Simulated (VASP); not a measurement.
AlAs (strained wurtzite): a PBE single-point calculation in VASP

INCAR

```
LCHARG = .FALSE.
LWAVE = .FALSE.
ISMEAR = -1
LASPH = .TRUE.
LREAL = .FALSE.
SIGMA = 0.02
NSW = 0
PREC = Accurate
EDIFF = 1E-7
ISIF = 2
IBRION = -1
ENCUT = 520
NBANDS = 16
NELM = 120
GGA = PE
```

KPOINTS

```
KPOINTS created by Atomic Simulation Environment
0
Gamma
12 12 4
0 0 0
```

KPOINTS_OPT

```
special points
7
Reciprocal
0.0000000000 0.0000000000 0.0000000000 1
0.5000000000 0.0000000000 0.0000000000 1
0.3333333333 0.3333333333 0.0000000000 1
0.0000000000 0.0000000000 0.5000000000 1
0.5000000000 0.0000000000 0.5000000000 1
0.3333333333 0.3333333333 0.5000000000 1
0.0000000000 -0.5000000000 0.3697920000 1
```

POSCAR

```
Al As
 1.0000000000000000
     3.8467008185618972    0.0000000000000000    0.0000000000000000
    -1.9233504092809486    3.3313406296329982    0.0000000000000000
     0.0000000000000000    0.0000000000000000    6.7114818907000000
 Al  As
   2   2
Cartesian
 -0.0000000000000000  2.2208937530886654  0.0330226788137082
  1.9233504092809484  1.1104468765443327  3.3887636241637069
 -0.0000000000000000  2.2208937530886654  2.4837830301987918
  1.9233504092809484  1.1104468765443327  5.8395239755487900
```

VASP ran with the recommended PBE PAW datasets (16 valence electrons in the cell).

Command

```
mpirun -np 1 vasp_std
```

OSZICAR

```
N       E                     dE             d eps       ncg     rms          rms(c)
DAV:   1     0.399595849512E+02    0.39960E+02   -0.58138E+03  1824   0.810E+02
DAV:   2    -0.158526009638E+02   -0.55812E+02   -0.50785E+02  2552   0.122E+02
DAV:   3    -0.189749587990E+02   -0.31224E+01   -0.31072E+01  2456   0.296E+01
DAV:   4    -0.190070756017E+02   -0.32117E-01   -0.32114E-01  2192   0.364E+00
DAV:   5    -0.190077176449E+02   -0.64204E-03   -0.64204E-03  2648   0.527E-01    0.480E+00
DAV:   6    -0.185910076634E+02    0.41671E+00   -0.42618E-01  2200   0.294E+00    0.278E+00
DAV:   7    -0.185077773520E+02    0.83230E-01   -0.29019E-01  2416   0.243E+00    0.896E-01
DAV:   8    -0.185083497053E+02   -0.57235E-03   -0.17944E-02  2072   0.717E-01    0.167E-01
DAV:   9    -0.185087093824E+02   -0.35968E-03   -0.79868E-04  2456   0.167E-01    0.758E-02
DAV:  10    -0.185089156608E+02   -0.20628E-03   -0.27681E-04  2024   0.937E-02    0.163E-02
DAV:  11    -0.185089152819E+02    0.37887E-06   -0.22820E-05  2472   0.251E-02    0.108E-02
DAV:  12    -0.185089148791E+02    0.40288E-06   -0.31578E-06  2184   0.970E-03    0.300E-03
DAV:  13    -0.185089153613E+02   -0.48224E-06   -0.61648E-07  2424   0.401E-03    0.173E-03
DAV:  14    -0.185089154521E+02   -0.90830E-07   -0.76469E-08  1624   0.157E-03
   1 F= -.18508915E+02 E0= -.18508915E+02  d E =-.153424E-10
       N       E                     dE             ncg
DAV:   1     0.201150243088E+04   -0.26703E+04      224
DAV:   2     0.164072006300E+04   -0.37078E+03      296
DAV:   3     0.161807274265E+04   -0.22647E+02      320
DAV:   4     0.161775414189E+04   -0.31860E+00      240
DAV:   5     0.161774899021E+04   -0.51517E-02      312
DAV:   6     0.161774884946E+04   -0.14075E-03      272
DAV:   7     0.161774884276E+04   -0.66999E-05      304
DAV:   8     0.161774884259E+04   -0.16429E-06      224
DAV:   9     0.161774884258E+04   -0.90372E-08      176
```

From OUTCAR

```
k-points           NKPTS =     57   k-points in BZ     NKDIM =     57   number of bands    NBANDS=     16

   NELECT =      16.0000    total number of electrons

   dimension x,y,z NGX =    30 NGY =   30 NGZ =   50
   dimension x,y,z NGXF=    60 NGYF=   60 NGZF=  100

  energy-cutoff  :      520.00
  volume of cell :       86.01
      direct lattice vectors                 reciprocal lattice vectors
     3.846700819  0.000000000  0.000000000     0.259963030  0.150089725  0.000000000
    -1.923350409  3.331340630  0.000000000     0.000000000  0.300179451  0.000000000
     0.000000000  0.000000000  6.711481891     0.000000000  0.000000000  0.148998391

 k-points in reciprocal lattice and weights: KPOINTS created by Atomic Simulation Env
   0.00000000  0.00000000  0.00000000       0.002
   0.08333333  0.00000000  0.00000000       0.010
   0.16666667 -0.00000000  0.00000000       0.010
   0.25000000  0.00000000  0.00000000       0.010
   0.33333333 -0.00000000  0.00000000       0.010
   0.41666667  0.00000000  0.00000000       0.010
   0.50000000  0.00000000  0.00000000       0.005
   0.08333333  0.08333333  0.00000000       0.010
   ...

 E-fermi :   5.0433

 k-point     1 :       0.0000    0.0000    0.0000
  band No.  band energies     occupation
      1      -7.8206      2.00000
      2      -6.4643      2.00000
      3      -1.6367      2.00000
      4       3.7929      2.00000
      5       3.7929      2.00000
      6       3.9229      2.00000
      7       4.6616      2.00000
      8       4.6616      2.00000
      9       6.5676      0.00000
     10       7.0719      0.00000
     11       8.8090      0.00000
     12       8.8090      0.00000
     13       8.8531      0.00000
     14      10.3212      0.00000
     15      10.3212      0.00000
     16      11.9789      0.00000

 k-point     2 :       0.0833    0.0000    0.0000
  band No.  band energies     occupation
      1      -7.7516      2.00000
      2      -6.4091      2.00000
      3      -1.5716      2.00000
      4       3.1896      2.00000
      5       3.6410      2.00000
      6       3.8709      2.00000
      7       4.0480      2.00000
      8       4.5822      2.00000
      9       6.8912      0.00000
     10       7.5592      0.00000
     11       8.6755      0.00000
     12       8.9756      0.00000
     13       9.1723      0.00000
     14      10.2377      0.00000
     15      10.6069      0.00000
     16      11.3027      0.00000

 k-point     3 :       0.1667   -0.0000    0.0000
  band No.  band energies     occupation
      1      -7.5490      2.00000
      2      -6.2524      2.00000
      3      -1.3870      2.00000
      4       2.0574      2.00000
      5       2.8772      2.00000
      6       3.2966      2.00000
      7       3.7521      2.00000
      8       4.3584      2.00000
      9       7.3052      0.00000
     10       7.5901      0.00000
     11       9.1030      0.00000
     12       9.3146      0.00000
     13       9.3154      0.00000
     14      10.3976      0.00000
     15      10.9124      0.00000
     16      11.3282      0.00000

 k-point     4 :       0.2500    0.0000    0.0000
  band No.  band energies     occupation
      1      -7.2291      2.00000
      2      -6.0261      2.00000
      3      -1.1349      2.00000
      4       0.9861      2.00000
      5       1.7070      2.00000
      6       2.9231      2.00000
      7       3.4519      2.00000
      8       4.0704      2.00000
      9       7.1242      0.00000
     10       7.6736      0.00000
     11       8.5379      0.00000
     12       9.3333      0.00000
     13       9.4404      0.00000
     14      11.0962      0.00000
     15      11.6469      0.00000
     16      12.1429      0.00000

 k-point     5 :       0.3333   -0.0000    0.0000
  band No.  band energies     occupation
      1      -6.8284      2.00000
      2      -5.7969      2.00000
      3      -1.0065      2.00000
      4       0.3174      2.00000
      5       0.7039      2.00000
      6       2.6149      2.00000
      7       2.9784      2.00000
      8       3.8106      2.00000
      9       6.7640      0.00000
     10       7.8339      0.00000
     11       8.0608      0.00000
     12       9.2157      0.00000
     13       9.3250      0.00000
     14      11.3281      0.00000
     15      12.2310      0.00000
     16      12.9208      0.00000

 k-point     6 :       0.4167    0.0000    0.0000
  band No.  band energies     occupation
      1      -6.4285      2.00000
      2      -5.6662      2.00000
      3      -1.1811      2.00000
      4      -0.1841      2.00000
      5       0.4840      2.00000
      6       2.4169      2.00000
      7       2.4401      2.00000
      8       3.6366      2.00000
      9       6.5401      0.00000
     10       7.5719      0.00000
     11       8.0430      0.00000
     12       9.1906      0.00000
     13       9.5463      0.00000
     14      11.1870      0.00000
     15      11.5437      0.00000
     16      13.3455      0.00000

 k-point     7 :       0.5000    0.0000    0.0000
  band No.  band energies     occupation
      1      -6.2262      2.00000
      2      -5.6573      2.00000
      3      -1.2826      2.00000
      4      -0.4854      2.00000
      5       0.6482      2.00000
      6       2.1523      2.00000
      7       2.3490      2.00000
      8       3.5759      2.00000
      9       6.4619      0.00000
     10       7.4695      0.00000
     11       8.0325      0.00000
     12       9.1381      0.00000
     13       9.9303      0.00000
     14      10.7882      0.00000
     15      11.3966      0.00000
     16      13.2250      0.00000

 k-point     8 :       0.0833    0.0833    0.0000
  band No.  band energies     occupation
      1      -7.6157      2.00000
      2      -6.3030      2.00000
      3      -1.4463      2.00000
      4       2.4359      2.00000
      5       3.0341      2.00000
      6       3.5137      2.00000
      7       3.8128      2.00000
      8       4.3446      2.00000
      9       7.2217      0.00000
     10       8.0550      0.00000
     11       8.4302      0.00000
     12       9.3622      0.00000
     13       9.5914      0.00000
     14      10.1444      0.00000
     15      10.6760      0.00000
     16      11.3838      0.00000

 k-point     9 :       0.1667    0.0833    0.0000
  band No.  band energies     occupation
      1      -7.3538      2.00000
      2      -6.1104      2.00000
      3      -1.2228      2.00000
      4       1.4502      2.00000
      5       2.0701      2.00000
      6       2.9423      2.00000
      7       3.6099      2.00000
      8       3.9831      2.00000
      9       7.5982      0.00000
     10       7.7983      0.00000
     11       8.8412      0.00000
     12       9.1440      0.00000
     13       9.6913      0.00000
     14      10.3115      0.00000
     15      10.8842      0.00000
     16      11.6902      0.00000

 k-point    10 :       0.2500    0.0833    0.0000
  band No.  band energies     occupation
      1      -6.9906      2.00000
      2      -5.8790      2.00000
      3      -1.0031      2.00000
      4       0.6096      2.00000
      5       1.0981      2.00000
      6       2.4546      2.00000
      7       3.2361      2.00000
      8       3.6362      2.00000
      9       7.3704      0.00000
     10       7.9969      0.00000
     11       8.2849      0.00000
     12       9.2154      0.00000
     13       9.4586      0.00000
     14      11.1094      0.00000
     15      11.6490      0.00000
     16      12.2111      0.00000

 k-point    11 :       0.3333    0.0833    0.0000
  band No.  band energies     occupation
      1      -6.5797      2.00000
      2      -5.6955      2.00000
      3      -1.0376      2.00000
      4       0.1114      2.00000
      5       0.4887      2.00000
      6       2.1297      2.00000
      7       2.7244      2.00000
      8       3.3742      2.00000
      9       7.1158      0.00000
     10       7.7142      0.00000
     11       8.2727      0.00000
     12       9.1586      0.00000
     13       9.5821      0.00000
     14      11.3906      0.00000
     15      11.9104      0.00000
     16      12.5475      0.00000

 k-point    12 :       0.4167    0.0833    0.0000
  band No.  band energies     occupation
      1      -6.2454      2.00000
      2      -5.6450      2.00000
      3      -1.2023      2.00000
      4      -0.3833      2.00000
      5       0.6339      2.00000
      6       2.0009      2.00000
      7       2.2429      2.00000
      8       3.2355      2.00000
      9       7.0114      0.00000
     10       7.4085      0.00000
     11       8.3315      0.00000
     12       9.2293      0.00000
     13       9.9715      0.00000
     14      10.9388      0.00000
     15      11.4314      0.00000
     16      13.4012      0.00000

 ...

  Total        5.2189930      5.2189930      1.2924615      0.0000000     -0.0000000      0.0000000
  in kB       97.2235376     97.2235376     24.0769972      0.0000000     -0.0000000      0.0000000
  external PRESSURE =      72.8413575 kB  Pullay stress =       0.0000000 kB

 POSITION                                       TOTAL-FORCE (eV/Angst)
 -----------------------------------------------------------------------------------
      0.00000      2.22089      0.03302         0.000000     -0.000000      0.044742
      1.92335      1.11045      3.38876         0.000000      0.000000      0.044742
      0.00000      2.22089      2.48378        -0.000000      0.000000     -0.044742
      1.92335      1.11045      5.83952         0.000000     -0.000000     -0.044742
 -----------------------------------------------------------------------------------
    total drift:                               -0.000000     -0.000000     -0.000053

  FREE ENERGIE OF THE ION-ELECTRON SYSTEM (eV)
  ---------------------------------------------------
  free  energy   TOTEN  =       -18.5089154521 eV

  energy  without entropy=      -18.5089154521  energy(sigma->0) =      -18.50891545
```

```
gap between bands v and c : 1.33 eV
least direct gap          : 1.91 eV
pressure                  : 7.3 GPa
largest force             : 0.04 eV/Å
```

Band v is the last that the valence electrons fill when counted band by band, and c is the next.

The run took about 70 s on one core of a shared host (Intel Xeon Platinum 8488C) and held 0.26 GiB at most.
